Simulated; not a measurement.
All numbers below come from an electronic-structure code, DFT PBE, scalar-relativistic, plane waves, PAW. All cells share a 420 eV cutoff and Γ-centred k meshes spaced about 0.3 Å⁻¹ or finer (0.25 for metals, 2π included). No spin polarisation.

These are static total energies at zero pressure.

Compare these two cells of Cd₃O₂, each relaxed at this level.

A.

Space group P-3m1 (No. 164). a = 3.326 Å, b = 3.326 Å, c = 8.547 Å, α = 90.00°, β = 90.00°, γ = 120.00°
```tsv
atom	site	symmetry	x	y	z
Cd	2c	3m.	0.0000	0.0000	0.3412
Cd	1a	-3m.	0.0000	0.0000	0.0000
O	2d	3m.	0.3333	0.6667	0.8307
```

B.

Space group Immm (No. 71). a = 3.285 Å, b = 5.183 Å, c = 9.388 Å, α = 90.00°, β = 90.00°, γ = 90.00°
```json
{"atom": "Cd", "site": "4i", "symmetry": "mm2", "x": "0.5000", "y": "0.5000", "z": "0.8512"}
{"atom": "Cd", "site": "2a", "symmetry": "mmm", "x": "0.0000", "y": "0.0000", "z": "0.0000"}
{"atom": "O", "site": "4j", "symmetry": "mm2", "x": "0.0000", "y": "0.5000", "z": "0.6739"}
```

Question: Which is lower in energy, and by how much?

Answer: A is lower, by 11 meV/atom. A has space group P-3m1 (No. 164), 16.4 Å³/atom and no gap on its mesh; B has space group Immm (No. 71), 16.0 Å³/atom and no gap. Counting O atoms around Cd (those within 1.25 times the shortest such distance or 1.15 times the sum of covalent radii, 1.27 where that leaves under three; a plus sign parts nearer from farther groups; a slash parts the counts of unlike sites), A has Cd 3/6 and B has Cd 2+2/4. In A, Cd on a site of symmetry 3m has 3 O at 2.42 Å, 1 Cd at 2.71 Å and 1 Cd at 2.92 Å; Cd on a site of symmetry -3m is surrounded by 6 O at 2.40 Å and 2 Cd at 2.92 Å; around O lie 6 Cd at 2.40–2.42 Å. In B, around Cd on a site of symmetry mm2 lie 2 O at 2.34 Å, 2 O at 2.60 Å and 1 Cd at 2.79 Å; around Cd on a site of symmetry mmm lie 4 O at 2.32 Å; around O lie 4 Cd at 2.32–2.34 Å and 2 Cd at 2.60 Å. Both come from trial cells of a structure search, whose lowest cell (anti-tetradymite type, R-3m, 15.5 Å³/atom) lies 90 meV/atom below the lower of the two.

For metals, differences of a few meV/atom aren't resolved. Trial moments fell under 0.15 μB along the way in P-3m1 and Immm; another start might hold them. Cells relaxed within their symmetry can be saddle points. Some structure types and database cells were kept out of the candidates from the start, so a known form may be missing.

Wall time of the runs with 5 atoms in the input, where recorded: PBE single point (4 runs), 9.2 to 31 s each; PBE cell relaxation (3 runs), 47 s to 5.7 min each. They ran on one thread of Arm Neoverse V2. Launch command: `dft run input.yaml --threads 1 --pin off --max-ram 2560MiB --backend cpu --events-out ev --progress --plain --runs-dir out`. The times give a sense of scale, and aren't a controlled comparison. The hosts were shared with other jobs. The program was a development build.
